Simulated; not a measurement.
A crystal relaxed with r2SCAN has space group F-43m (No. 216) and a = 6.846 Å.

| atom | site | x | y | z |
| --- | --- | --- | --- | --- |
| Pb | 4a | 0.0000 | 0.0000 | 0.0000 |
| Xx | 4d | 0.2500 | 0.2500 | 0.7500 |

The r2SCAN gap is indirect, 0.79 eV (W to X), below the direct gap of 1.34 eV at X. HSE06 gives an indirect gap of 1.06 eV, from W to X; the least direct gap is 1.65 eV at X. Meshes: r2SCAN 6×6×6, HSE06 4×4×4. r2SCAN's ε∞ is 7.3 in all directions.

Problem. Which element is Xx?
A. S
B. Te
C. O
D. Se

Solution. D. Xx is Se: PbSe in the zincblende structure. Pb has 4 Se at 2.96 Å; Se has 4 Pb at 2.96 Å.

No spin polarisation and no zero-point or thermal motion; the cell was built from a prototype and may be hypothetical.

Spin-orbit coupling is left out; in compounds of Pb, Bi, Tl or Hg it can lower a gap by up to about 1 eV, split its edges or invert the bands.

The meshes of the hybrids are coarse, so their gaps aren't converged to the digits shown.

Cost: 8 timed runs behind this (inputs of 2 atoms) took 2.1 to 79 s of wall time each (median 11 s), on 2 threads of Arm Neoverse V1. For example: r2SCAN single point, 4.6 s; HSE06 single point, 53 s. Each time covers all that its run computed. The hosts were shared with other jobs. The program was a development build.
